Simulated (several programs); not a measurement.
# Cd2SeS (ordering on wurtzite) from semi-empirical methods to plane-wave DFT

Cd2SeS as one 4-atom ordering (P3m1) on the wurtzite lattice, relaxed with r2SCAN in the unnamed code, was computed with several methods. Space group P3m1 (No. 156), trigonal; a = 4.251 Å, c = 6.929 Å in the conventional setting, 27.11 Å³ an atom. S is surrounded by 4 Cd at 2.55–2.57 Å; Se is surrounded by 4 Cd at 2.63–2.66 Å; Cd is surrounded by 1 S at 2.55 Å and 3 Se at 2.63 Å; Cd is surrounded by 3 S at 2.57 Å and 1 Se at 2.66 Å. Computed, not measured; no magnetism was allowed, and whether the structure is a known phase isn't checked.

```
CELL_PARAMETERS angstrom
4.25054 0.00000 0.00000
-2.12527 3.68108 0.00000
0.00000 0.00000 6.92943
ATOMIC_POSITIONS crystal
S 0.66667 0.33333 0.00283
Se 0.33333 0.66667 0.49805
Cd 0.66667 0.33333 0.63519
Cd 0.33333 0.66667 0.11393
```

Gaps and times are for a single point on this cell; volume and bulk modulus come from each method's own relaxation or energy curve at fixed shape, which is too stiff where a cell has free coordinates or axes. Times are rough, from shared hosts (Arm Neoverse V1; Arm Neoverse V2), and each method has its own mesh and cell size. A dagger marks a closed or tiny gap in a crystal that DFT finds insulating: a failure of the method or a wrong SCF state. A double dagger marks a value from a curve with shape and coordinates held. PM6 (MOPAC), PM7 (MOPAC), GFN1-xTB (tblite), GFN2-xTB (tblite) treat a cluster of cells at its zone centre, which samples few k points: where these miss a band edge, the gap comes out too large for that reason alone. Gaps from k meshes are read at a limited set of points (mesh, symmetry points, PBE's band edges), so each method's own least gap may be somewhat smaller. Force fields have no electrons; where one was fitted to this phase, its volume and modulus reflect the fit. xTB and the PM methods were fitted mostly to molecules, and can miss a solid's gap by electronvolts. Minimal bases can be far off for gaps. Times of the plane-wave rungs are withheld (a dash), since they come from other jobs, hosts and meshes; the meshes of hybrids and Hartree-Fock don't converge their gaps to the digits shown. GLLB-SC's gap includes the derivative discontinuity. G0W0 is at finite bands, cutoff and mesh. d marks a direct gap, i an indirect one (no mark: not told apart), a dash a value that wasn't computed or didn't pass its checks.

```
                            method              kind  gap (eV)  own volume (Å³/atom)  bulk modulus (GPa)  atoms computed  processor time
          CdTeZnSeHgS0.sw (LAMMPS)       force field         –                 26.23                 57‡               4               –
                 GFN1-xTB (tblite)     tight binding     0.00†                28.55‡                 40‡         cluster               –
  light PBE (260 eV, its own mesh)  light plane-wave    0.76 d                     –                   –               4           2.9 s
                 GFN2-xTB (tblite)     tight binding      1.28                29.42‡                 25‡         cluster               –
                       PM7 (MOPAC)    semi-empirical      5.13                28.71‡                106‡         cluster               –
                       PM6 (MOPAC)    semi-empirical      2.20                     –                   –         cluster               –
                    PBE/SZV (CP2K)       small basis    0.83 d                28.14‡                 58‡               4               –
                   PBE/DZVP (CP2K)       small basis    0.73 d                28.35‡                 48‡               4               –
                               PBE         semilocal    0.75 d                 27.85                 49‡               4               –
            PBE/single zeta (GPAW)       small basis    0.77 d                     –                   –               4               –
                    GLLB-SC (GPAW)   model potential      1.72                     –                   –               4               –
                            r2SCAN         semilocal    1.22 d                 27.11                 56‡               4               –
                           PBE+SOC         semilocal    0.65 d                     –                   –               4               –
                             HSE06            hybrid    1.69 d                     –                   –               4               –
                              PBE0            hybrid    2.31 d                     –                   –               4               –
G0W0@PBE (120 eV screening cutoff)         many-body      1.42                     –                   –               4               –
```

Against HSE06 (1.69 eV) and with closed or daggered gaps left aside, the nearest gap at the points sampled is that of GLLB-SC (GPAW) (+0.02 eV) and the farthest that of PM7 (MOPAC) (+3.44 eV). HSE06 is only a yardstick of convenience, and nearness to it can be luck.

Volumes against r2SCAN's: CdTeZnSeHgS0.sw (LAMMPS) -3.2 %, PBE +2.8 %.

Only the rows marked +SOC include spin-orbit coupling.
